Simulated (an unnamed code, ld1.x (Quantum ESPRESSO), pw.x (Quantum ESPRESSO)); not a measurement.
pw.x on diamond Mn: one setting changed

Potential: PAW, ld1.x (Quantum ESPRESSO) 7.5, PBEsol; core [Ar], reference 3d5 4s2 4p0; waves: 4s (bound): rcut 1.80, rcutus 2.30 bohr; 4s channel at 3.1 Ry: rcut 1.80, rcutus 2.30 bohr; 4p (bound, empty): rcut 2.60, rcutus 2.85 bohr; 4p channel at 2.85 Ry: rcut 2.60, rcutus 2.85 bohr; 3d (bound): rcut 1.50, rcutus 1.95 bohr; 3d channel at 0.6 Ry: rcut 1.50, rcutus 1.95 bohr; local part: all-electron potential smoothed inside 1.65 bohr (lloc = -1); core correction: none; augmentation: BESSEL, radius 1.20 bohr.

The reference run (k-mesh 9³, cutoffs 55/440 Ry, Fermi–Dirac 0.01 Ry, mixing_beta 0.4, conv_thr 1e-9, no spin) gives 1.02 GPa at 14.486 Å³/atom, where all-electron LAPW gives 0.82 GPa. This run, with its own iteration cap, changes degauss to 1e-05, a wrong or extreme entry chosen on purpose.

```
&control
  calculation='scf', prefix='x', pseudo_dir='./', outdir='./tmp', tstress=.true., disk_io='none'
/
&system
  ibrav=0, nat=2, ntyp=1, ecutwfc=55, ecutrho=440, nbnd=15,
  occupations='smearing', smearing='fd', degauss=1e-05
/
&electrons
  conv_thr=1e-09, mixing_beta=0.4, electron_maxstep=70
/
ATOMIC_SPECIES
Mn 1.0 Mn.UPF
CELL_PARAMETERS angstrom
  0.00000000 2.43771442 2.43771442
  2.43771442 0.00000000 2.43771442
  2.43771442 2.43771442 0.00000000
ATOMIC_POSITIONS crystal
Mn 0.0000 0.0000 0.0000
Mn 0.2500 0.2500 0.2500
K_POINTS automatic
9 9 9 0 0 0
```

```bash
pw.x < Mn.scf.in > Mn.scf.out
```

How does the run end?

It converges in 15 iterations; the free energy moves by +29.8 meV/atom and the pressure by -0.18 GPa. With next to no smearing the run approaches the zero-width result on this mesh, which converges more slowly with k-points.

```
Message from routine setup:
     using ibrav=0 with symmetry is DISCOURAGED, use correct ibrav instead
     lattice parameter (alat)  =       6.5147  a.u.
     unit-cell volume          =     195.5127 (a.u.)^3
     number of electrons       =        14.00
     number of Kohn-Sham states=           15
     kinetic-energy cutoff     =      55.0000  Ry
     charge density cutoff     =     440.0000  Ry
     scf convergence threshold =      1.0E-09
     Exchange-correlation= SLA  PW   PSX  PSC
     number of k points=    35  Fermi-Dirac smearing, width (Ry)=  0.0000
     iteration #  1     ecut=    55.00 Ry     beta= 0.40
     total energy              =    -243.98420366 Ry
     estimated scf accuracy    <       0.21214954 Ry
     iteration #  2     ecut=    55.00 Ry     beta= 0.40
     total energy              =    -244.06256273 Ry
     estimated scf accuracy    <       0.09973370 Ry
     iteration #  3     ecut=    55.00 Ry     beta= 0.40
     total energy              =    -244.06776838 Ry
     estimated scf accuracy    <       0.03021337 Ry
     iteration #  4     ecut=    55.00 Ry     beta= 0.40
     total energy              =    -244.06477080 Ry
     estimated scf accuracy    <       0.03417681 Ry
     iteration #  5     ecut=    55.00 Ry     beta= 0.40
     total energy              =    -244.07149653 Ry
     estimated scf accuracy    <       0.00114128 Ry
     iteration #  6     ecut=    55.00 Ry     beta= 0.40
     total energy              =    -244.07252294 Ry
     estimated scf accuracy    <       0.00012089 Ry
     [... 3 iterations left out ...]
     iteration # 10     ecut=    55.00 Ry     beta= 0.40
     total energy              =    -244.07254313 Ry
     estimated scf accuracy    <       0.00000258 Ry
     iteration # 11     ecut=    55.00 Ry     beta= 0.40
     total energy              =    -244.07254274 Ry
     estimated scf accuracy    <       0.00000136 Ry
     iteration # 12     ecut=    55.00 Ry     beta= 0.40
     total energy              =    -244.07254301 Ry
     estimated scf accuracy    <       0.00000011 Ry
     iteration # 13     ecut=    55.00 Ry     beta= 0.40
     total energy              =    -244.07254306 Ry
     estimated scf accuracy    <       0.00000005 Ry
     iteration # 14     ecut=    55.00 Ry     beta= 0.40
     total energy              =    -244.07254293 Ry
     estimated scf accuracy    <       0.00000003 Ry
     iteration # 15     ecut=    55.00 Ry     beta= 0.40
     the Fermi energy is     8.9922 ev
!    total energy              =    -244.07254296 Ry
     estimated scf accuracy    <          2.3E-10 Ry
     smearing contrib. (-TS)   =      -0.00000019 Ry
     convergence has been achieved in  15 iterations
          total   stress  (Ry/bohr**3)                   (kbar)     P=        8.36
     Message from routine punch:
     Nothing written, as per user request (disk_io='none')
```

The run took about 21 s on one core of a shared host (Neoverse-V2, 96 threads, 742 GiB, load 54).
